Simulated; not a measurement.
# NaBeMo: reading a single point

```
Be Na Mo
1.0
     5.27180    0.00000    0.00000
     0.00000    5.52726    0.00000
     1.41381    0.00000    5.53030
Be Na Mo
4 4 4
Cartesian
  4.1813 2.1640 2.1679
  4.4333 4.9277 0.5973
  2.5043 3.3632 3.3624
  2.2523 0.5996 4.9330
  1.3643 2.9933 0.4937
  1.9785 0.2297 2.2714
  5.3213 2.5339 5.0366
  4.7071 5.2975 3.2589
  5.2973 1.0790 1.1022
  3.3173 3.8426 1.6630
  1.3883 4.4483 4.4281
  3.3683 1.6847 3.8673
```

The numbers come from plane-wave PAW DFT: LDA, no spin polarisation, 420 eV, 5×5×5 Γ-centred k points, fermi-dirac occupations (width 0.1 eV). Nothing was relaxed.

Question: Give the Bader charges.

Answer: Bader charges in e: Na +0.60, Be +1.06, Mo -1.66. In the mean Be gives up most and Mo takes most.

Question: Is there a gap?

Answer: It is a metal, with about 14 states/eV a cell as the mean within 0.25 eV of the Fermi level, mostly Mo d (90 %).

Question: What is the formation energy?

Answer: 2.56 eV an atom against the elements' usual phases (free molecules for gases, crystals otherwise, with no correction for O₂ or N₂), so at this geometry it isn't bound against them. Relaxing would lower it.

Question: What does the stress say?

Answer: The pressure is 43.6 GPa (compression positive), so with the atoms held at these fractions the cell would first expand; the forces are large, so a full relaxation may end otherwise. The principal stresses 34.1, 44.3, 52.3 GPa differ, so its shape would change too.

Question: Which atom feels the largest force, and which way?

Answer: The largest is on Na5 (and as large on other atoms): 1.75 eV/Å, components (-0.33, 1.30, 1.13). It makes 109° with the line to a nearest neighbour, Mo9 at 2.41 Å.

Origin: a known structure type with other elements, at an estimated volume, so it need not be a known compound. Caveats: many states at the Fermi level without spin polarisation, so a magnetic state may lie lower; atoms or cell far from equilibrium.

The run behind this (12 atoms in its input) took 6.5 min on one thread (processor not recorded). The program was a development build.
